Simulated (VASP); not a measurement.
# SiC: on-the-fly training of a machine-learned force field

SiC, F-43m (no. 216), 64 atoms in the cell. PBE, machine-learned force field (on-the-fly training); PAW potentials Si, C (PBE set).

Atoms in the training cell: 64; Temperature the field is meant for (K): 700; Ensemble of the training: NpT, Langevin, temperature ramp.

## Input

INCAR:
```
PREC = Normal
ENCUT = 520
EDIFF = 1E-6
ISMEAR = 0
SIGMA = 0.05
ALGO = Normal
LREAL = Auto
LASPH = T
NELM = 80
NELMIN = 4
LWAVE = F
LCHARG = F
GGA = PE
KPAR = 4
NCORE = 2
IBRION = 0
NSW = 6000
POTIM = 1.5
TEBEG = 210
TEEND = 910
ISYM = 0
MDALGO = 3
LANGEVIN_GAMMA = 10 10
ISIF = 3
RANDOM_SEED = 481457 0 0
LANGEVIN_GAMMA_L = 5
PMASS = 100
ML_LMLFF = T
ML_MODE = train
NWRITE = 0
ML_MCONF = 600
ML_MB = 1200
```

KPOINTS:
```
k-points
0
Monkhorst-Pack
  2 2 2
```

POSCAR:
```
SiC
1.0
    8.716000000000      0.000000000000      0.000000000000
    0.000000000000      8.716000000000      0.000000000000
    0.000000000000      0.000000000000      8.716000000000
Si C
32 32
Direct
    0.494479590923     -0.009116743889     -0.001709694507
    0.752894299482      0.257820421288      0.000755206971
    0.746195635701     -0.005402342969      0.255154284792
    0.011253669410      0.001877710710     -0.008490100946
    0.243403406112      0.261014358116      0.001396620747
    0.488076171346      0.499423844473     -0.008007521616
    0.745668048917      0.746640620767     -0.004910371994
    0.253809397455     -0.000434276998      0.245942419059
    0.502819902432      0.255712634055      0.238689605061
    0.748232697616      0.493248641422      0.248808018186
    0.491123781000      0.000142430432      0.499739198662
    0.747904971884      0.242786187436      0.497272668675
    0.742487410039     -0.009329110231      0.751547400636
   -0.007636644823      0.508056191610      0.004932911812
    0.236247246266      0.751873305664     -0.007584097941
    0.000227562323      0.250300357911      0.236311864698
    0.248393144628      0.498239169128      0.256622307470
    0.491867048132      0.755080600490      0.242434790525
   -0.002280570624     -0.005785726263      0.509972909286
    0.253911517438      0.266739783177      0.504418882830
    0.505816838461      0.505787169869      0.495824151887
    0.749517931758      0.759295930710      0.497270187482
    0.251299675525     -0.000146100003      0.754193780355
    0.497488007742      0.248951157260      0.751668527503
    0.750709200127      0.494045621297      0.756166473450
   -0.008938604004      0.741731650651      0.241171465387
    0.006656532439      0.497517611045      0.493315490740
    0.242179751761      0.752899021139      0.492738591125
   -0.008756848624      0.254226661743      0.741761993617
    0.247780370692      0.499953454289      0.746934359567
    0.499627623027      0.759215971770      0.746441756637
   -0.008668934090      0.737356041497      0.748590412229
    0.872575100892      0.376824857092      0.371804190512
    0.121705104660      0.620034540515      0.371422030020
    0.126102983293      0.372381693021      0.625691430836
    0.388087566774      0.378298197458      0.364150368205
    0.636933429915      0.627394288917      0.368519412897
    0.881244026785      0.875121539313      0.370764902251
    0.120638993170      0.118161323151      0.375331245874
    0.632357618360      0.372762376557      0.627896907699
    0.887911744289      0.616638889631      0.626772755787
    0.122890521385      0.867708195733      0.617938178985
    0.874894778730      0.377986668732      0.871340593249
    0.125374418617      0.629971606157      0.877041495504
    0.130979831503      0.378176197394      0.128359378217
    0.387574351067      0.879289847685      0.375891265253
    0.629887176251      0.118672852165      0.372675276830
    0.380460446449      0.629342267325      0.635658754182
    0.625072095197      0.864933493870      0.638404636973
    0.882523355740      0.117711766175      0.634471021133
    0.375223057357      0.362513110808      0.872106329132
    0.621496761124      0.635951226436      0.869547484887
    0.873254125697      0.873094808581      0.872391192545
    0.118707613164      0.126508170553      0.882412606561
    0.629295394570      0.368615196539      0.117084792860
    0.875819001057      0.620135978681      0.120662007924
    0.113437164441      0.888426972942      0.131309906970
    0.368295727408      0.131252021111      0.634241535836
    0.358550573545      0.871221123550      0.872329234386
    0.629462513564      0.124163845188      0.873413735641
    0.374598177680      0.637758093445      0.139869071614
    0.621387151650      0.868623836669      0.143535244245
    0.868255544058      0.121052762612      0.125251823148
    0.378326614806      0.132083769271      0.127691444849
```

Commands:
```
cat potpaw_PBE.64/Si/POTCAR potpaw_PBE.64/C/POTCAR > POTCAR
# POSCAR: the crystal's sites, moved at random by about 0.06 A along each axis
mpirun -np 8 vasp_std > vasp.out
cp ML_ABN ../ML_AB.train
cp ML_FFN ../ML_FF.train
```

## Result

- MD steps with a DFT calculation: 102
- MD steps: 6000
- Force error on the training data while learning (meV/Å): 18.7
- Energy error on the training data while learning (meV/atom): 0.113
- Last threshold of the force error (eV/Å): 0.0084

Errors on the training data as learning went on:

| MD step | Energy (meV/atom) | Forces (meV/Å) | Stress (kbar) |
|---|---|---|---|
| 1 | 0.158 | 63.4 | 30.88 |
| 3 | 0.021 | 42.7 | 0.07 |
| 5 | 0.054 | 30.3 | 0.14 |
| 7 | 0.083 | 24.9 | 0.21 |
| 9 | 0.083 | 22.4 | 0.21 |
| 11 | 0.060 | 20.0 | 0.28 |
| 13 | 0.073 | 19.8 | 0.32 |
| 851 | 0.082 | 17.7 | 0.38 |
| 2098 | 0.097 | 18.0 | 0.43 |
| 2734 | 0.096 | 18.4 | 0.45 |
| 3659 | 0.096 | 18.2 | 0.50 |
| 4150 | 0.091 | 17.8 | 0.46 |
| 4511 | 0.099 | 17.9 | 0.45 |
| 4789 | 0.099 | 17.9 | 0.47 |
| 5324 | 0.105 | 18.1 | 0.46 |
| 5639 | 0.110 | 18.7 | 0.47 |

DFT calculations in each fifth of the run: 19, 15, 12, 33, 23.

ML_LOGFILE:
```
ML_LOGFILE 0.2.5

* MEMORY INFORMATION ********************

Estimated memory consumption for ML force field generation (MB):

Persistent allocations for force field  :    402.4
|
|-- CMAT for basis  :     30.6
|-- SINV for basis  :      7.6
|-- FMAT for basis  :    336.3
|-- DESC for basis  :      3.3
|-- DESC product matrix  :      3.9

Persistent allocations for ab initio data     :      3.3
|
|-- Ab initio data  :      3.1
|-- Ab initio data (new)  :      0.1

Temporary allocations for sparsification  :    170.2
|
|-- SVD matrices  :    170.1

Other temporary allocations  :     30.4
|
|-- Descriptors  :      8.1
|-- Regression  :     13.5
|-- Prediction  :      8.8

Total memory consumption  :    613.6

********************

* MACHINE LEARNING SETTINGS ********************

General settings
------------------------------------------------------------
Machine learning operation mode in strings (supertag)  :         train (I) ML_MODE
Machine learning operation mode  :             0     ML_ISTART
Machine learning force field type  :        kernel     ML_TYPE
Controls the verbosity of the output at each MD step when machine learning is used  :             1     ML_OUTPUT_MODE
[... 435 lines left out ...]

Program part                                         system clock (sec)       cpu time (sec)
---------------------------------------------------|--------------------|-------------------
Setup (file I/O, parameters,...)                   |              0.263 |              0.266
Descriptor and design matrix                       |             29.710 |             29.615
Sparsification of configurations                   |              1.252 |              1.244
Regression                                         |              2.137 |              2.136
Prediction                                         |            244.265 |            240.760
---------------------------------------------------|--------------------|-------------------
TOTAL                                              |            277.627 |            274.021

********************
```

Limits: These errors are on the data that the field was fitted to, not on fresh structures.

VASP 6.6.1 took 3103 s on 8 cores (AMD EPYC 9R45 (Zen 5)), a shared host.
